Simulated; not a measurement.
EuSe in the WC-type structure, explained

Level of theory: DFT, PBE, scalar-relativistic, collinear spin; plane waves to 420 eV with PAW datasets, 10×10×8 k-mesh, Gaussian smearing of 0.05 eV. The datasets are the program's generated set soft_2.

The start was a prototype's sites filled with these elements. The Crystallography Open Database lists the compound in space group Fm-3m (rock salt), so this is a trial structure.

The relaxed structure (symmetry read at 0.01 Å). It takes space group P-6m2 (No. 187, hexagonal). The conventional cell has a = 4.181 Å, b = 4.181 Å, c = 3.861 Å, α = 90.00°, β = 90.00°, γ = 120.00°. Around Eu (site symmetry -6m2) lie 6 Se at 3.09 Å. Around Se (site symmetry -6m2) lie 6 Eu at 3.09 Å. (Shells end 15 % past the nearest neighbour.)

Problem. Should it be a metal or an insulator?

Solution. Formal charges Eu²⁺, Se²⁻ leave Eu²⁺ with an open 4f⁷ shell. Exchange should fill one spin channel of a half-filled shell and leave an insulator, so a metal points to the functional or the structure. The run still finds no gap: within 0.1 eV of the Fermi level the projected states are 93 % Eu 4f.

Problem. What moment should the f shell carry?

Solution. Hund's first rule gives Eu²⁺ with 7 f electrons 7 unpaired spins, a spin moment of 7 μB; the run has 6.82 μB on Eu (atomic spheres) and 6.90 f electrons on orthogonalised orbitals. The moment is close to the ion's, so in this run the shell is localised and nearly fully polarised.

Problem. How ionic is it?

Solution. Bader charges against formal ones: Eu +1.35 (+2), Se −1.35 (−2). The cations give up 68 % of the formal charge; Bader charges stay under formal ones because the anions' density reaches into the cations' basins.

Problem. How stiff is it, in energy terms?

Solution. B0·V0 = 39.4 GPa × 29.23 Å³ = 7.18 eV/atom sets the scale: near the minimum ΔE ≈ ½ B0 V0 x², with x = V/V0 − 1, and a pressure of 0.4 GPa squeezes the volume by about 1 %. At the ends of the curve: x = −5.5 % predicts 11.0 meV/atom and the run gives 12.1; x = +10.0 % predicts 35.7 meV/atom and the run gives 30.2. The curve is steeper than the parabola on the compressed side and flatter on the expanded side: the bulk modulus rises with pressure.

All results together:

* Volume: 29.22 Å³/atom
* Band gap: zero (metallic)
* Density of states at the Fermi level: about 0.02 states/(eV·atom) (so small a value isn't resolved on this mesh)
* Magnetic state: ferromagnetic
* Site spin moments: Eu 6.82; Se -0.07 μB
* Spin moment of the cell: 7.00 μB
* Bader charges: Eu 1.35; Se -1.35 e
* f electrons (orthogonalised atomic orbitals): Eu 6.90
* Formation energy from the elements (0 K, uncorrected): -1.87 eV/atom
* Bulk modulus (Birch–Murnaghan): 39 GPa
* Pressure derivative B0′: 4.3

Semilocal functionals without a Hubbard U often give a metal, as here, for f-electron compounds that are insulators. Spin–orbit coupling, which matters for such heavy elements, is left out. The run wasn't fully tested for a lower electronic state. Site moments are of spin, integrated over atomic spheres. The moments were started parallel, and the real magnetic order may be another.

Time and hardware: 8 of the runs behind this (inputs of 2 atoms) took 33 to 69 s of wall time each (median 56 s), on 2 threads of Arm Neoverse V1. Launch command: `dft run input.yaml --threads 2 --pin off --max-ram 2662MiB --backend cpu --events-out ev --progress --plain --runs-dir out`. The hosts were shared with other jobs. The program was a development build.
